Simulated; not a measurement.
The computed numbers are results of r²SCAN, scalar-relativistic (no spin polarisation) in a plane-wave PAW code at 500 eV, 6×6×6 k-mesh, Gaussian smearing of 0.05 eV; PAW files: the program's generated set soft_2.

The calculation on X3InN, where X is one element, gave:

```json
{
 "Space group": "Pm-3m (No. 221)",
 "Conventional cell": "a = 5.140 Å, b = 5.140 Å, c = 5.140 Å, α = 90.00°, β = 90.00°, γ = 90.00°",
 "Volume": "27.16 Å³/atom",
 "Band gap": "zero (metallic)",
 "Density of states at the Fermi level": "0.45 states/(eV·atom)",
 "Bader charges": "X 1.27; In -1.95; N -1.87 e",
 "f electrons (orthogonalised atomic orbitals)": "X 0.18",
 "Formation energy from the elements (0 K, uncorrected)": "-1.03 eV/atom",
 "Bulk modulus (Birch–Murnaghan)": "69 GPa"
}
```

Sites: X on 3c, In on 1a, N on 1b.

**Question.** Which element is X?
A. Ce
B. La
C. Cs
D. Pr

**Answer.** B. X is La, so the compound is La3InN.

The start was a prototype's sites filled with these elements; the Crystallography Open Database holds the compound in this structure.

For elements this heavy, spin–orbit coupling would shift levels and gaps; it isn't included here. The cell is a metal with an odd number of electrons, and spin polarisation wasn't tried.

Time and hardware: 6 of the runs behind this (r2SCAN single point; inputs of 5 atoms) took 4.5 to 23 s of wall time each (median 4.8 s), on 4 threads of Arm Neoverse V1. Launch command: `dft run input.yaml --threads 4 --pin off --max-ram 8192MiB --backend cpu --events-out ev --progress --plain --runs-dir out`. The hosts were shared, so the times are rough. The program was a development build.
